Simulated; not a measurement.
Input and command of a calculation (plane waves; scalar-relativistic PAW potentials unless the input names others):

```yaml
crystal:
  lattice:
    - [3.3552, 0.0, 0.0]
    - [0.0, 3.3552, 0.0]
    - [0.0, 0.0, 3.3552]
  atoms:
    - { symbol: Mg, position: [0.0, 0.0, 0.0] }
    - { symbol: Se, position: [0.5, 0.5, 0.5] }
basis:
  ecutwfc: 420
kpoints:
  mp_grid: { grid: [12, 12, 12] }
hamiltonian:
  xc: lda
scf:
  occupations: { method: fermi_dirac, width: 0.15 }
  mixing: { algorithm: broyden, beta: 0.1, ndim: 2 }
output:
  forces: true
  eigenvalues: true
  stress: true
```

```bash
dft run input.yaml --threads 1 --pin off --max-ram 1228MiB --backend cpu --events-out ev --progress --plain --runs-dir out
```

Abridged log:
```
Basis set: ecut = 420 eV, 739 PW (Γ)
Bands: 17, of which v1, the nominal top of the filled ones, is band 13 counted from 1 (12 counted from 0)
Symmetry: 48 space group operations
k-points: 84 of 1728
SCF iter   1: F=—  HF=-7286.352804 eV  |F-HF|=—  |Δ(HF+E_count)|=         —  Δρ=6.24e-3  dr2=6.07e-3  ethr=1.77e-3  ⟨swp⟩=5.1  Hψ=6783  notcnv=0
SCF iter   2: F=—  HF=-7286.351179 eV  |F-HF|=—  |Δ(HF+E_count)|=   1.62e-3  Δρ=5.47e-3  dr2=4.45e-3  ethr=2.33e-5  ⟨swp⟩=1.1  Hψ=2115  notcnv=0  κ⁻¹=1.0e0(r=1)
SCF iter   3: F=—  HF=-7286.347651 eV  |F-HF|=—  |Δ(HF+E_count)|=   3.53e-3  Δρ=2.21e-3  dr2=8.78e-4  ethr=1.71e-5  ⟨swp⟩=2.0  Hψ=2227  notcnv=0  κ⁻¹=1.6e-2(r=2)
SCF iter   4: F=—  HF=-7286.347540 eV  |F-HF|=—  |Δ(HF+E_count)|=   1.11e-4  Δρ=1.05e-3  dr2=3.14e-4  ethr=3.38e-6  ⟨swp⟩=2.0  Hψ=2298  notcnv=0  κ⁻¹=9.7e-4(r=2)
SCF iter   5: F=—  HF=-7286.347396 eV  |F-HF|=—  |Δ(HF+E_count)|=   1.43e-4  Δρ=3.15e-4  dr2=2.86e-5  ethr=1.21e-6  ⟨swp⟩=2.0  Hψ=2365  notcnv=0  κ⁻¹=3.9e-1(r=2)
SCF iter   6: F=—  HF=-7286.347398 eV  |F-HF|=—  |Δ(HF+E_count)|=   1.74e-6  Δρ=3.41e-4  dr2=2.05e-5  ethr=1.10e-7  ⟨swp⟩=1.0  Hψ=1428  notcnv=0  κ⁻¹=1.5e-3(r=2)
SCF iter   7: F=—  HF=-7286.347370 eV  |F-HF|=—  |Δ(HF+E_count)|=   2.79e-5  Δρ=1.79e-4  dr2=8.52e-6  ethr=7.87e-8  ⟨swp⟩=2.0  Hψ=2184  notcnv=0  κ⁻¹=2.9e-1(r=2)
SCF iter   8: F=—  HF=-7286.347370 eV  |F-HF|=—  |Δ(HF+E_count)|=   3.47e-7  Δρ=1.59e-4  dr2=7.06e-6  ethr=3.28e-8  ⟨swp⟩=1.0  Hψ=1428  notcnv=0  κ⁻¹=8.7e-3(r=2)
SCF iter   9: F=—  HF=-7286.347370 eV  |F-HF|=—  |Δ(HF+E_count)|=   8.20e-7  Δρ=7.69e-5  dr2=2.29e-6  ethr=2.71e-8  ⟨swp⟩=2.0  Hψ=2518  notcnv=0  κ⁻¹=2.2e-2(r=2)
SCF iter  10: F=—  HF=-7286.347370 eV  |F-HF|=—  |Δ(HF+E_count)|=   2.90e-7  Δρ=7.12e-5  dr2=1.94e-6  ethr=8.79e-9  ⟨swp⟩=1.0  Hψ=1428  notcnv=0  κ⁻¹=3.1e-3(r=2)
SCF iter  11: F=—  HF=-7286.347369 eV  |F-HF|=—  |Δ(HF+E_count)|=   1.45e-6  Δρ=2.27e-5  dr2=7.00e-8  ethr=3.85e-10  ⟨swp⟩=3.5  Hψ=6347  notcnv=0  κ⁻¹=1.5e-3(r=2)
SCF iter  12: F=—  HF=-7286.347369 eV  |F-HF|=—  |Δ(HF+E_count)|=   1.67e-8  Δρ=2.06e-5  dr2=5.69e-8  ethr=2.69e-10  ⟨swp⟩=3.1  Hψ=3886  notcnv=0  κ⁻¹=5.0e-4(r=2)
SCF iter  13: F=-7286.347369 eV  HF=-7286.347369 eV  |F-HF|=6.04e-9  |Δ(HF+E_count)|=   7.37e-8  Δρ=9.66e-6  dr2=1.49e-8  ethr=2.19e-10  ⟨swp⟩=4.8  Hψ=5462  notcnv=0
SCF 1 converged in 13 iterations: F = -7286.347369 eV  dr2 = 1.49e-8
SCF converged after 13 iterations
Stability not checked: this state was not tested for a lower state beside it, because the mixer in use, unlike msr1, does not test its closes by its own steps (another_mixer; see scf.mixing.algorithm and scf.lower_state_search)
Free energy (F): -7286.347369 eV
Harris-Foulkes:  -7286.347369 eV  (|F-HF|=6.04e-9)
Internal energy: -7286.298228 eV  (E = F + TS)
E sigma→0 (E₀):  -7286.322798 eV
Entropy (-TS):   -0.049140 eV (-24.570 meV/atom)
Fermi energy:    9.729809 eV
--- Forces (eV/Å), atoms counted from 1 ---
  atom   1  Mg     0.00000000     0.00000000     0.00000000
  atom   2  Se     0.00000000     0.00000000     0.00000000
--- Stress (GPa, compression-positive) ---
        1.077068       0.000000       0.000000
        0.000000       1.077068       0.000000
        0.000000       0.000000       1.077068
  P = ⅓ Tr σ = 1.0771 GPa (10.771 kbar)
```

Apart from outputs and empty bands, the input differs from a reference run on usual settings in scf.mixing.algorithm: not typed → "broyden"; scf.mixing.beta: not typed → 0.1; scf.mixing.ndim: not typed → 2. The reference, at the same geometry (not necessarily relaxed), gave pressure 1.08 GPa, largest force 0.000 eV/Å, no gap on the mesh. This run converged in 13 SCF iterations (reference: 6) with an energy at zero smearing within 0.01 meV/atom of the reference's, pressure 1.08 GPa, largest force 0.000 eV/Å, no gap on the mesh.

Time: 2.3 s on 1 thread of Intel(R) Xeon(R) Platinum 8559C (Emerald Rapids), on a shared host, peak memory 0.37 GiB.